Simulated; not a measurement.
## Be₃Se₂S under compression: one row to predict

The cell was found from a proposed guess, not taken from experiment.

Level of theory: DFT PBE, scalar-relativistic, plane waves, PAW. Cutoff 420 eV, Γ-centred 8×8×8 mesh (6-atom cell), Gaussian smearing of 0.02 eV, no spin polarisation.

```xyz
6
Lattice="-1.7953 5.3853 2.5368 1.7953 -5.3853 2.5368 1.7953 5.3853 -2.5368" Properties=species:S:1:pos:R:3 pbc="T T T"
Be    0.0000    1.7222    1.2236
Be    1.7953    3.6631   -1.3132
Be    0.0000    5.3853    1.3562
Se    0.0000    3.6033    0.0012
Se    0.0000    7.1674    0.0012
S     0.0000    0.0000    5.0731
```

The cell was set to several volumes, with shape and atoms relaxed at each where symmetry leaves them free. Pressure is positive in compression, and energies count from the lowest row.

| row | V (Å³/atom) | P (GPa) | ΔE (meV/atom) | gap on mesh (eV) |
| --- | --- | --- | --- | --- |
| 1 | 14.389 | 13.16 | 72.7 | 2.36 |
| 2 | 14.880 | ? | ? | ? |
| 3 | 15.371 | 5.61 | 16.3 | 2.54 |
| 4 | 15.861 | 2.60 | 3.9 | 2.61 |
| 5 | 16.352 | 0.00 | 0.0 | 2.68 |
| 6 | 16.842 | -2.25 | 3.5 | 2.74 |
| 7 | 17.333 | -4.19 | 13.4 | 2.80 |
| 8 | 17.987 | -6.37 | 35.1 | 2.87 |

Question: Find B = −V·ΔP/ΔV from rows 4 and 6 and from rows 1 and 3, and from the two its slope B′ and its value B0 at zero pressure.

Answer: Rows 4 and 6 give −(15.861 + 16.842)/2 × (-2.25 − (2.60))/(16.842 − 15.861) = 80.8 GPa at a mean pressure of 0.18 GPa. Rows 1 and 3 give −(14.389 + 15.371)/2 × (5.61 − (13.16))/(15.371 − 14.389) = 114.4 GPa at a mean pressure of 9.38 GPa. So B′ = (114.4 − 80.8)/(9.38 − (0.18)) = 3.65 and B0 = 80.8 − 3.65 × (0.18) = 80.1 GPa. A third-order Birch–Murnaghan fit to all the energies gives B0 = 80.4 GPa and B′ = 3.9.

Question: Estimate the pressure and energy of row 2.

Answer: From row 5, V0 = 16.352 × (1 + (0.00)/80.1) = 16.352 Å³/atom. Murnaghan's form P = (B0/B′)·[(V0/V)^B′ − 1] gives (80.1/3.65) × [(16.352/14.880)^3.65 − 1] = 9.02 GPa; the computed pressure is 9.10 GPa, so the estimate is off by -0.08 GPa. The work of compression from row 3, with the mean of the two pressures, gives ΔE = 16.3 + (9.02 + 5.61)/2 × (15.371 − 14.880)/160.2 × 1000 = 38.7 meV/atom (1 eV/Å³ = 160.2 GPa); the computed value is 38.7 meV/atom.

Question: Fit the gap against pressure through the other rows and estimate it at the computed pressure of row 2.

Answer: Over the 7 rows the mean pressure is 1.2229 GPa and the mean gap is 2.657 eV. The sums of products of deviations are S_xx = 264.1 and S_xy = -6.831, so the slope is -6.831/264.1 = -0.02587 (r = -1.00, rms misfit 0.01 eV). At 9.10 GPa the line gives 2.657 + (-0.02587) × (9.10 − 1.2229) = 2.45 eV. The computed value is 2.45 eV, so the line is off by 0.00 eV, no more than the largest miss among the fitted rows (0.02 eV).

Kohn–Sham gaps at this level usually fall short of measured ones. All volumes keep the k mesh of the relaxed cell. A later test with randomly moved atoms came back to the same energy, though modes that don't fit the test's cell weren't probed.

Wall time of the runs with 6 atoms in the input, where recorded: PBE cell relaxation (2 runs), 9.2 to 53 s each; PBE fixed-volume relaxation (7 runs), 38 to 56 s each. They ran on one thread of Intel Xeon 6975P-C (Granite Rapids). Launch command: `dft run input.yaml --threads 1 --pin off --max-ram 2560MiB --backend cpu --events-out ev --progress --plain --runs-dir out`. This isn't a like-for-like benchmark. The hosts were shared with other jobs. The program was a development build.
